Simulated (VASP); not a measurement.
CeO:

```
CELL_PARAMETERS angstrom
1.23186 0.71121 3.93039
-1.23186 0.71121 3.93039
0.00000 -1.42242 3.93039
ATOMIC_POSITIONS crystal
Ce 0.50000 0.50000 0.50000
O 0.00000 0.00000 0.00000
```

The cell comes from a database or a generator and needn't be the stable form of this composition.

Base run:

```yaml
Program: VASP 6.6.1
Functional: LDA
Potentials_or_basis: VASP PAW LDA potentials, release 64 (Ce, O)
Cutoff: 520 eV
k_mesh: 9 × 9 × 9
Occupations: gaussian, width 0.05 eV
Spin: collinear spin, ferromagnetic start
Starting_moments: "[1.0, 0.0] μB"
Fixed_moment: 2 μB
Hubbard_terms: Ce f U = 5 eV
```

Its results: pressure 161.1 GPa.

The run is repeated on the same cell with these changes: fixed moment from 2 μB to 0 μB; hubbard terms from Ce f U = 5 eV to none. What comes out?

Pressure 110.9 GPa.

Caveats: the magnetic or orbital state may not be the lowest; the pressure on the cell as given is tens of GPa; the total moment is fixed, so each spin has its own Fermi level.

Wall time of the runs with 2 atoms in the input: LDA single point, 2.2 min; LDA+U single point, 3 min. They ran on one MPI rank of Intel Xeon Platinum 8488C (Sapphire Rapids). The times give a sense of scale, and aren't a controlled comparison. The hosts were shared, so the times are rough.
